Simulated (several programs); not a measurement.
## Many methods on one cell: GeClI (Janus 2H monolayer)

A free-standing Janus 2H monolayer of GeClI, relaxed with r2SCAN in the unnamed code, was computed with several methods. In-plane lattice: a = 3.972 Å, b = 3.972 Å, γ = 120.0°; thickness between the outer nuclei 3.53 Å. Ge is surrounded by 3 Cl at 2.77 Å and 3 I at 3.02 Å; Cl is surrounded by 3 Ge at 2.77 Å; I is surrounded by 3 Ge at 3.02 Å. The structure was generated, not taken from experiment, and needn't be the ground state; spin polarisation is off.

```
CELL_PARAMETERS angstrom
3.97186 0.00000 0.00000
-1.98593 3.43973 0.00000
0.00000 0.00000 29.96697
ATOMIC_POSITIONS crystal
Ge 0.33333 0.66667 0.30485
Cl 0.66667 0.33333 0.35692
I 0.66667 0.33333 0.23922
```
Two periodic directions, a and b.

Gaps and times are for a single point on this cell. Times are rough, from shared hosts (Arm Neoverse N1; Arm Neoverse V1), and each method has its own mesh and cell size. PM6 (MOPAC), PM7 (MOPAC), GFN1-xTB (tblite), GFN2-xTB (tblite) treat a cluster of cells at its zone centre, which samples few k points: where these miss a band edge, the gap comes out too large for that reason alone. Gaps from k meshes are read at a limited set of points (mesh, symmetry points, PBE's band edges), so each method's own least gap may be somewhat smaller. xTB and the PM methods were fitted mostly to molecules, and can miss a solid's gap by electronvolts. Minimal bases can be far off for gaps. Times of the plane-wave rungs are withheld (a dash), since they come from other jobs, hosts and meshes; the meshes of hybrids and Hartree-Fock don't converge their gaps to the digits shown. GLLB-SC's gap includes the derivative discontinuity. d marks a direct gap, i an indirect one (no mark: not told apart).

| method | kind | gap (eV) | atoms computed | processor time |
| --- | --- | --- | --- | --- |
| GFN1-xTB (tblite) | tight binding | 2.85 | cluster | – |
| GFN2-xTB (tblite) | tight binding | 3.52 | cluster | – |
| PM7 (MOPAC) | semi-empirical | 7.46 | cluster | – |
| PM6 (MOPAC) | semi-empirical | 6.04 | cluster | – |
| PBE/single zeta (GPAW) | small basis | 2.65 i | 3 | – |
| light PBE (260 eV, its own mesh) | light plane-wave | 2.45 i | 3 | 5.4 s |
| PBE | semilocal | 2.45 i | 3 | – |
| LDA | semilocal | 2.35 i | 3 | – |
| r2SCAN | semilocal | 2.72 i | 3 | – |
| GLLB-SC (GPAW) | model potential | 3.87 | 3 | – |
| PBE+SOC | semilocal | 2.09 i | 3 | – |
| LC-ωPBE | hybrid | 7.72 i | 3 | – |
| HSE06 | hybrid | 3.21 i | 3 | – |
| PBE0 | hybrid | 3.90 i | 3 | – |
| r2SCAN0 | hybrid | 4.07 i | 3 | – |

Against HSE06 (3.21 eV) the nearest gap at the points sampled is that of GFN2-xTB (tblite) (+0.31 eV) and the farthest that of LC-ωPBE (+4.51 eV). HSE06 is only a yardstick of convenience, and nearness to it can be luck.

Only the rows marked +SOC include spin-orbit coupling.
